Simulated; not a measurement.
The calculation used DFT PBE, scalar-relativistic, plane waves, PAW. Cutoff 420 eV, Γ-centred 6×6×4 mesh (4-atom cell), Gaussian smearing of 0.02 eV, no spin polarisation.

The zero of energy is the elements' standard structures at the same level; no fitted shifts are applied. The references include crystalline Br and crystalline Hg.

Problem. Find a candidate trigonal semiconductor made of Br and Hg, with a gap near 1.2 eV, a formation energy near −0.39 eV/atom and about 37 Å³ per atom, in a cell of 4 atoms.

Solution. HgBr, space group P-3m1 (No. 164). Hg is surrounded by 1 Hg at 2.66 Å and 3 Br at 2.87 Å; Br is surrounded by 3 Hg at 2.87 Å.

```cif
data_structure
_symmetry_space_group_name_H-M 'P-3m1'
_symmetry_Int_Tables_number 164
_cell_length_a 4.1841
_cell_length_b 4.1841
_cell_length_c 9.6804
_cell_angle_alpha 90.000
_cell_angle_beta 90.000
_cell_angle_gamma 120.000
_cell_volume 146.77
loop_
_atom_site_label
_atom_site_type_symbol
_atom_site_symmetry_multiplicity
_atom_site_Wyckoff_symbol
_atom_site_fract_x
_atom_site_fract_y
_atom_site_fract_z
_atom_site_occupancy
Hg1 Hg 2 c 0.00000 0.00000 0.86275 1
Br1 Br 2 d 0.33333 0.66667 0.70331 1
```

The volume per atom is 36.7 Å³ and the density is 6.3 g/cm³. The formation energy is −0.385 eV/atom and the gap on the 6×6×4 mesh of the 4-atom cell is 1.21 eV.

The cell was found from a structure generator's guess, not taken from experiment. The answer needn't be unique; the calculation gave this one.

No dispersion correction is applied, so the spacing and binding between layers, chains or molecules are poorly described. These runs have no spin–orbit coupling, which can matter for Hg. Kohn–Sham gaps at this level usually fall short of measured ones. The missing spin–orbit coupling can work the other way here. The reference form of Br is held partly by dispersion forces, which this level lacks. Symmetry constrained the relaxation, so the result can be a saddle point.

Wall time of the runs with 4 atoms in the input, where recorded: PBE single point, 1.8 s; PBE cell relaxation, 6.2 s. They ran on one thread of Intel Xeon 6975P-C (Granite Rapids). Launch command: `dft run input.yaml --threads 1 --pin off --max-ram 3072MiB --backend cpu --events-out ev --progress --plain --runs-dir out`. This isn't a like-for-like benchmark. The hosts were shared, so the times are rough. The program was a development build.
